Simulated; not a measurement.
These are results of an electronic-structure code, DFT PBE, scalar-relativistic, plane waves, PAW, and for the lanthanide a 4f-in-core norm-conserving potential, not measurements. Settings: cutoff 690 eV, Γ-centred meshes spaced at most about 0.3 Å⁻¹, and about 0.25 Å⁻¹ or finer for metals (2π included), Gaussian smearing. No spin polarisation.

Temperature and zero-point effects are left out.

Question: Order these relaxed structures of Tm2I3 by energy, lowest first, with the energy over the lowest of them.
A.

```cif
data_structure
_symmetry_space_group_name_H-M 'P6/mmm'
_symmetry_Int_Tables_number 191
_cell_length_a 10.1900
_cell_length_b 10.1900
_cell_length_c 3.8502
_cell_angle_alpha 90.000
_cell_angle_beta 90.000
_cell_angle_gamma 120.000
_cell_volume 346.23
loop_
_atom_site_label
_atom_site_type_symbol
_atom_site_symmetry_multiplicity
_atom_site_Wyckoff_symbol
_atom_site_fract_x
_atom_site_fract_y
_atom_site_fract_z
_atom_site_occupancy
Tm1 Tm 2 c 0.33333 0.66667 0.00000 1
I1 I 3 f 0.50000 0.00000 0.00000 1
```

B.

```cif
data_structure
_symmetry_space_group_name_H-M 'P4/mmm'
_symmetry_Int_Tables_number 123
_cell_length_a 4.5161
_cell_length_b 4.5161
_cell_length_c 14.0270
_cell_angle_alpha 90.000
_cell_angle_beta 90.000
_cell_angle_gamma 90.000
_cell_volume 286.08
loop_
_atom_site_label
_atom_site_type_symbol
_atom_site_symmetry_multiplicity
_atom_site_Wyckoff_symbol
_atom_site_fract_x
_atom_site_fract_y
_atom_site_fract_z
_atom_site_occupancy
Tm1 Tm 1 a 0.00000 0.00000 0.00000 1
Tm2 Tm 1 c 0.50000 0.50000 0.00000 1
I1 I 2 h 0.50000 0.50000 0.80112 1
I2 I 1 d 0.50000 0.50000 0.50000 1
```

C.

```cif
data_structure
_symmetry_space_group_name_H-M 'Pm-3m'
_symmetry_Int_Tables_number 221
_cell_length_a 5.9145
_cell_length_b 5.9145
_cell_length_c 5.9145
_cell_angle_alpha 90.000
_cell_angle_beta 90.000
_cell_angle_gamma 90.000
_cell_volume 206.90
loop_
_atom_site_label
_atom_site_type_symbol
_atom_site_symmetry_multiplicity
_atom_site_Wyckoff_symbol
_atom_site_fract_x
_atom_site_fract_y
_atom_site_fract_z
_atom_site_occupancy
Tm1 Tm 1 b 0.50000 0.50000 0.50000 1
Tm2 Tm 1 a 0.00000 0.00000 0.00000 1
I1 I 3 d 0.50000 0.00000 0.00000 1
```

Answer: A (0 meV/atom), C (83 meV/atom), B (467 meV/atom). Forms: A P6/mmm; C Pm-3m; B P4/mmm. Counting I atoms around Tm (those within 1.25 times the shortest such distance or 1.15 times the sum of covalent radii, 1.27 where that leaves under three; the shortest distance is added where it exceeds 1.18 times the sum of covalent radii; a slash parts the counts of unlike sites): A has Tm 3; C has Tm 6/12 from 4.2 Å; B has Tm 2/8 from 4.2 Å. All come from invented guesses.

No dispersion correction is applied, so the spacing and binding between layers, chains or molecules are poorly described (P4/mmm), and this can change margins and order among such cells. Spin–orbit coupling, which can matter for I, is left out. In P6/mmm, Pm-3m, P4/mmm an odd number of valence electrons (the lanthanide is held trivalent, its 4f shell in the core) allows no gap without spin; another valence of the lanthanide, a larger cell or a magnetic state could open one. Cells relaxed within their symmetry can be saddle points. Some candidate types were left out of the draw beforehand, so a known form may be missing.

The lanthanide is trivalent by construction, without f bands, f moments or other valences.
